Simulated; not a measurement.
## Al started on a Si site next to Si started in the widest void in α-quartz SiO2, 73 atoms, charge +2

All numbers come from an electronic-structure code (PAW, plane waves, no spin–orbit coupling) at the single k point (¼, ¼, ¼) without its symmetry partners. The atoms were relaxed with PBEsol in a fixed cell; other functionals are single points on those atoms unless said otherwise. The valence top and gap of the host come from its small cell on a dense mesh, with the band extrema sought between the mesh points, lined up by the mean potential, PBEsol gap 5.72 eV, HSE06 gap 7.67 eV, r²SCAN gap 6.49 eV. The charge correction uses an assumed dielectric constant of 4.5.

Cell: a = 9.902 Å, b = 9.902 Å, c = 10.886 Å, α = 90.00°, β = 90.00°, γ = 120.00°.

Nearest atoms after relaxation, from the placed atom (for vacancies from the middle of the vacant sites): O at 1.68 Å, O at 1.69 Å, O at 1.84 Å, O at 1.86 Å, Si at 2.77 Å, Si at 3.05 Å, Si at 3.06 Å, O at 3.43 Å.

Chemical potentials μ are those of reference phases of the elements at zero temperature by the same functional (the usual solids, diamond for C, grey Sn, and the molecules H2, N2, O2, F2, Cl2, Br2 and S8).

```
functional  E(defect) − E(host) − Σ nμ + q·E_VBM (eV)  monopole (eV)  alignment (eV)  formation energy at E_F = VBM (eV)  moment (μB)             wall time, shared host
    PBEsol                                      -2.27           1.86            0.09                               -0.32          1.0  22 s on NVIDIA GB200 (relaxation)
```

(1) Estimate the formation energy and moment that HSE06 gives on these atoms.

HSE06 one-electron levels near the gap (the ten most localised at most), from the host's valence top, not corrected for the charge's images:

| level (eV) | spin | filling | atoms sharing it | element of the atom with most weight |
| --- | --- | --- | --- | --- |
| 0.00 | up | 1.00 | 21.2 | O |
| 0.00 | down | 1.00 | 21.4 | O |
| 0.09 | down | 1.00 | 20.4 | O |
| 0.09 | up | 1.00 | 20.6 | O |
| 0.31 | up | 1.00 | 21.3 | O |
| 0.32 | down | 1.00 | 21.4 | O |
| 0.38 | up | 1.00 | 11.6 | O |
| 0.38 | down | 1.00 | 11.6 | O |
| 2.21 | up | 1.00 | 3.8 | Si |
| 5.17 | down | 0.00 | 3.7 | Si |

r²SCAN one-electron levels near the gap (the ten most localised at most), from the host's valence top, not corrected for the charge's images:

```
level (eV)  spin  filling  atoms sharing it  element of the atom with most weight
      0.01    up     1.00              20.7                                     O
      0.02  down     1.00              20.9                                     O
      0.10  down     1.00              20.9                                     O
      0.10    up     1.00              21.1                                     O
      0.32    up     1.00              20.9                                     O
      0.32  down     1.00              21.0                                     O
      0.38    up     1.00              11.6                                     O
      0.38  down     1.00              11.6                                     O
      1.87    up     1.00               3.9                                    Si
      4.28  down     0.00               3.9                                    Si
```

All elements are taken at their own reference at once; growth conditions shift these energies, within the limits that competing phases set.

One k point and a cell of this size can leave errors of several tenths of an eV in such numbers.

## Answers

(1) -2.24 eV at E_F = VBM (-4.21 eV before the monopole term 1.86 eV and the alignment 0.11 eV), moment 1.0 μB. r²SCAN gives -0.72 eV.

The unpaired electron sits in a compact, Si-dominated state, filled low in the gap in one spin channel and empty in the upper half in the other, in both HSE06 and r²SCAN. This exchange-split pair suggests a silicon-centred radical akin to an E′ centre. Electron counting supports this: the extra silicon supplies the electron that aluminium lacks on a Si site, so the oxygen-centred hole familiar from neutral substitutional Al in quartz is absent. After the remaining ionisation, an odd electron is left on silicon.

All three functionals give a negative formation energy at the valence top, with HSE06 lowest, probably in large part because its deeper valence edge makes giving up two electrons more favourable. This doesn't imply spontaneous formation in insulating quartz, since the energy of a doubly positive defect rises twice as fast as the Fermi level. Without other charge states and the separated constituents, neither the charge transition levels nor the binding of aluminium to the extra silicon can be determined.
